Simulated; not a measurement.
Theory: DFT PBE, scalar-relativistic, plane waves, PAW. All cells share a 420 eV cutoff and Γ-centred k meshes spaced about 0.3 Å⁻¹ or finer (0.25 for metals, 2π included). No spin polarisation in the final relaxations.

All energies are static (0 K, no zero-point motion). All come from trial cells, and lower structures may exist.

Problem. These unrelaxed guesses for Al3Si2F are each relaxed within their symmetry. Order them by the energy at which they end, lowest first.
1.

```
Al Si F
1.0
    -1.70750    2.41500    5.12500
     1.70750   -2.41500    5.12500
     1.70750    2.41500   -5.12500
Al Si F
3 2 1
Direct
  0.83330 0.33330 0.50000
  0.16670 0.66670 0.50000
  0.50000 0.00000 0.50000
  0.66670 0.66670 0.00000
  0.33330 0.33330 0.00000
  0.00000 0.00000 0.00000
```

2.

```
Al Si F
1.0
     0.00000    3.63395    3.88912
     3.27893    0.00000    3.88912
     3.27893    3.63395    0.00000
Al Si F
3 2 1
Direct
  0.54368 0.54368 0.95632
  0.04368 0.04368 0.45632
  0.01801 0.01801 0.98199
  0.64196 0.95161 0.04839
  0.95161 0.64196 0.35804
  0.46841 0.46841 0.53159
```

3.

```
Al Si F
1.0
     5.29500   -3.04000    0.00000
     5.29500    3.04000    0.00000
     0.00000    0.00000    5.25000
Al Si F
6 4 2
Cartesian
  6.9364 1.0944 2.0475
  3.6536 1.0944 2.0475
  5.2950 2.1888 4.5518
  6.9364 -1.0944 4.6725
  3.6536 -1.0944 4.6725
  5.2950 -2.1888 1.9267
  7.0953 -0.9728 2.6250
  7.0953 0.9728 0.0000
  3.4947 -0.9728 2.6250
  3.4947 0.9728 0.0000
  5.2950 2.0064 2.5725
  5.2950 -2.0064 5.1975
```

4.

```
Al Si F
1.0
     1.87928    1.08500    7.00232
    -1.87928    1.08500    7.00232
     0.00000   -2.17001    7.00232
Al Si F
3 2 1
Direct
  0.00000 0.00000 0.00000
  0.36647 0.36647 0.36647
  0.63353 0.63353 0.63353
  0.74597 0.74597 0.74597
  0.25403 0.25403 0.25403
  0.50000 0.50000 0.50000
```

Solution. 3 (ends in Cmcm, 0 meV/atom), 4 (ends in R-3m, 35 meV/atom), 2 (ends in Fmm2, 127 meV/atom), 1 (ends in Immm, 177 meV/atom).

With atoms moved at random, R-3m (by 40 meV/atom) fell into a lower structure. Without a clear test, and held by symmetry: Cmcm, Fmm2 and Immm. Some structure types and database cells were kept out of the candidates from the start, so a known form may be missing.

Timing: 8 of the runs behind this (inputs of 6 to 12 atoms; 1 unconverged or failed) lasted 6.8 s to 2.7 min of wall time each (median 26 s), on one thread of AMD EPYC 9R45 (Zen 5). Launch command: `dft run input.yaml --threads 1 --pin off --max-ram 2560MiB --backend cpu --events-out ev --progress --plain --runs-dir out`. The hosts were shared, and the program was a development build.
